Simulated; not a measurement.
Y₃W: from a trial structure to a relaxed crystal

Level of theory: DFT PBE, scalar-relativistic, plane waves, PAW. Cutoff 420 eV, Γ-centred k mesh, Gaussian smearing, no spin polarisation in the final step.

The start puts Y₃W on the A15 structure type (Pm-3n, No. 223), with W in place of Si, Y in place of Cr, at a guessed volume.

```
Y W
1.0
     5.84129    0.00000    0.00000
     0.00000    5.84129    0.00000
     0.00000    0.00000    5.84129
Y W
6 2
Cartesian
  0.0000 2.9206 1.4603
  0.0000 2.9206 4.3810
  1.4603 0.0000 2.9206
  4.3810 0.0000 2.9206
  2.9206 4.3810 0.0000
  2.9206 1.4603 0.0000
  0.0000 0.0000 0.0000
  2.9206 2.9206 2.9206
```

Cell and atoms relax at zero pressure; the relaxation can't lower the symmetry of the start.

Formation energies are uncorrected and refer to the elements' standard structures at the same level.

**Question.** Which crystal results?

**Answer.** It keeps Pm-3n (No. 223). The result has the A15 structure. Conventional cell: a = 5.938 Å. Y has 2 Y at 2.97 Å, 4 W at 3.32 Å and 8 Y at 3.64 Å; W has 12 Y at 3.32 Å.

```cif
data_structure
_symmetry_space_group_name_H-M 'Pm-3n'
_symmetry_Int_Tables_number 223
_cell_length_a 5.9379
_cell_length_b 5.9379
_cell_length_c 5.9379
_cell_angle_alpha 90.000
_cell_angle_beta 90.000
_cell_angle_gamma 90.000
_cell_volume 209.36
loop_
_atom_site_label
_atom_site_type_symbol
_atom_site_symmetry_multiplicity
_atom_site_Wyckoff_symbol
_atom_site_fract_x
_atom_site_fract_y
_atom_site_fract_z
_atom_site_occupancy
Y1 Y 6 c 0.00000 0.50000 0.25000 1
W1 W 2 a 0.00000 0.00000 0.00000 1
```

**Question.** What are its volume, energy, density and gap?

**Answer.** The volume per atom is 26.17 Å³, the density is 7.15 g/cm³ and the energy over the elements is 0.66 eV/atom. The gap on the 6×6×6 mesh is 0 eV (a metal).

The final run used a 6×6×6 mesh on its 8-atom cell and 0.10 eV smearing. The k mesh leaves about 4 meV/atom of noise in metals. Spin–orbit coupling is left out. Symmetry constrained the relaxation, so the result can be a saddle point.

Cost: 2 runs of about 1.6 core-minutes in all, on Intel Xeon Platinum 8259CL (Skylake/Cascade Lake) (shared hosts).